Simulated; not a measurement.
# ZnSiP2: the cost of one run

Program: an electronic-structure code. Level of theory: reference: DFT, PBE, plane waves, PAW. These are calculated values, not measurements.

5 further runs of the same task are left out: 1 for a known fault of the program, 4 that didn't finish.

## (1) The structure to begin with

The structure is tetragonal, space group P-4m2 (No. 115). The conventional cell has a = 3.722 Å, b = 3.722 Å, c = 5.448 Å, α = 90.00°, β = 90.00°, γ = 90.00°. Zn (site symmetry -4m2) has 4 P at 2.33 Å as nearest neighbours. Around P (site symmetry 2mm) lie 2 Si at 2.28 Å and 2 Zn at 2.33 Å. Around Si (site symmetry -4m2) lie 4 P at 2.28 Å.

Structure file:

```
Zn P Si
1.0
     3.72184    0.00000    0.00000
     0.00000    3.72184    0.00000
     0.00000    0.00000    5.44798
Zn P Si
1 2 1
Direct
  0.00000 0.00000 0.00000
  0.00000 0.50000 0.25772
  0.50000 0.00000 0.74228
  0.50000 0.50000 0.50000
```

## (2) Reference

input.yaml reads:

```yaml
crystal:
  lattice:
    - [3.7218378404, 0.0, 0.0]
    - [0.0, 3.7218378404, 0.0]
    - [0.0, 0.0, 5.4479816544]
  atoms:
    - { symbol: Zn, position: [0.0, 0.0, 0.0] }
    - { symbol: P, position: [0.0, 0.5, 0.2577230772] }
    - { symbol: Si, position: [0.5, 0.5, 0.5] }
    - { symbol: P, position: [0.5, 0.0, 0.7422769228] }
kpoints:
  mp_grid: { grid: [6, 6, 4] }
hamiltonian:
  xc: pbe
scf:
  occupations: { method: fixed }
  n_extra_bands: 5
output:
  forces: true
  stress: true
  eigenvalues: true
```

The run is started by

```console
dft run input.yaml --threads 4 --pin off --max-ram 3686MiB --backend cpu --events-out ev --progress --plain --runs-dir out
```

Q: Estimate wall time and peak memory on 4 threads of an Arm CPU, shared host.

About 1.4 s, with a peak of 0.33 GiB.
